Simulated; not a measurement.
SiP7: from a guess to a relaxed structure

The calculation used DFT PBE, scalar-relativistic, plane waves, PAW. Cutoff 420 eV, Gaussian smearing, Γ-centred meshes. Cell and atoms relax first on a coarse mesh, the cell is then made exact in the group found at 0.06 to 0.08 Å, and last on a converged mesh; the steps can't lower the symmetry of their start. No spin polarisation.

The guess for SiP7 was made by a generator: random cell by space group and Wyckoff sites (Fmmm, No. 69). The dimensions are guesses.

```cif
data_structure
_symmetry_space_group_name_H-M 'P 1'
_symmetry_Int_Tables_number 1
_cell_length_a 7.9118
_cell_length_b 6.3731
_cell_length_c 6.3662
_cell_angle_alpha 76.787
_cell_angle_beta 51.646
_cell_angle_gamma 51.568
_cell_volume 190.63
loop_
_atom_site_label
_atom_site_type_symbol
_atom_site_fract_x
_atom_site_fract_y
_atom_site_fract_z
_atom_site_occupancy
Si1 Si 0.50000 0.50000 0.50000 1
P1 P 0.53756 0.86754 0.13246 1
P2 P 0.46244 0.13246 0.86754 1
P3 P 0.13246 0.46244 0.53756 1
P4 P 0.86754 0.53756 0.46244 1
P5 P 0.79877 0.20123 0.79877 1
P6 P 0.20123 0.79877 0.20123 1
P7 P 0.00000 0.00000 0.00000 1
```

Formation energies are uncorrected and refer to the elements' standard structures at the same level. The references include black phosphorus.

Task: What does it relax into?

Result: The symmetry stays Fmmm (No. 69). The volume per atom shrinks by 37.8 %, from 23.8 to 14.8 Å³. The shortest distance goes from 2.18 Å (P–P) to 2.42 Å (P–P). The end is written in a standard setting, so origin, axes and order of atoms can differ from the start's. Conventional cell: a = 4.937 Å, b = 6.952 Å, c = 13.811 Å. Si is surrounded by 6 P at 2.44–2.47 Å; P on a site of symmetry m is surrounded by 5 P at 2.42–2.47 Å and 1 Si at 2.44 Å; P on a site of symmetry mm2 has 6 P at 2.42–2.47 Å; around P on a site of symmetry mmm lie 4 P at 2.46 Å and 2 Si at 2.47 Å.

```xyz
8
Lattice="0.0000 3.4761 6.9057 2.4685 0.0000 6.9057 2.4685 3.4761 0.0000" Properties=species:S:1:pos:R:3 pbc="T T T"
Si    2.4685    3.4761    6.9057
P     2.4685    1.7569    5.1780
P     2.4685    5.1954    8.6335
P     2.4685    5.1954    5.1780
P     2.4685    1.7569    8.6335
P     2.4685    3.4761   10.3430
P     2.4685    3.4761    3.4685
P     0.0000    0.0000    0.0000
```

Task: Give its energy and gap.

Result: The formation energy is +0.08 eV/atom and the gap on the 8×8×8 mesh of the 8-atom cell is 0 eV (a metal).

The separate elements lie lower, so it is unstable against them.

The last run used Gaussian smearing of 0.10 eV. An odd number of electrons in the primitive cell allows no gap without spin; a larger cell or a magnetic state could open one. The cell is a metal run without spin; a magnetic state may lie lower. The reference form of P is held partly by dispersion forces, which this level lacks. A later test with randomly moved atoms came back to the same energy, though modes that don't fit the test's cell weren't probed. Another cell of the same search, in R3m, lies 54 meV/atom lower, so this cell isn't the stable form at this level.

Timing: 3 of the runs behind this (PBE cell relaxation; inputs of 8 atoms) took 84 s to 2.7 min of wall time each, on one thread of Intel Xeon at 2.7 GHz. Launch command: `dft run input.yaml --threads 1 --pin off --max-ram 2560MiB --backend cpu --events-out ev --progress --plain --runs-dir out`. The hosts were shared, so the times are rough. The program was a development build.
